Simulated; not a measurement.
# BAu, a known structure type with other elements, at an estimated volume

```yaml
crystal:
  lattice:
    - [2.93697, -0.00174, -0.00153]
    - [-0.00174, 2.93789, 0.00003]
    - [-0.00153, 0.00003, 2.94058]
  atoms:
    - { symbol: Au, position: [0.03310, 0.02580, 0.02555] }
    - { symbol: B, position: [0.48949, 0.46808, 0.45450] }
```

Level: r2SCAN, no spin polarisation; 500 eV; 6×6×6 (shifted by 0, 0.5, 0 steps) mesh; fermi-dirac occupations (width 0.1 eV); the program, fixed geometry.

Q: What is the formation energy?

A: 1.41 eV an atom against the elements' usual phases (free molecules for gases, crystals otherwise, with no correction for O₂ or N₂), so at this geometry it isn't bound against them. Relaxing would lower it.

Q: Which element gives electrons and which takes them?

A: Bader charges in e: B +0.13, Au -0.13. In the mean B gives up most and Au takes most.

Q: What does the stress say?

A: The pressure is 0.6 GPa (compression positive), so with the atoms held at these fractions the cell would first expand. The principal stresses -2.1, -0.7, 4.4 GPa differ, so its shape would change too.

Q: Which atom feels the largest force, and which way?

A: The largest is on Au1 (and as large on other atoms): 0.12 eV/Å, components (0.02, 0.02, 0.11). It makes 44° with the line to a nearest neighbour, B2 at 2.25 Å, pointing towards it.

Q: Is there a gap?

A: It is a metal, with about 0.57 states/eV a cell as the mean within 0.25 eV of the Fermi level, mostly B p (45 %), B s (31 %) and Au d (16 %).

Origin: a known structure type with other elements, at an estimated volume, so it need not be a known compound. Caveats: the k mesh is coarse if the cell is a metal.

The run behind this (2 atoms in its input) needed 32 s on one thread (processor not recorded). The program was a development build.
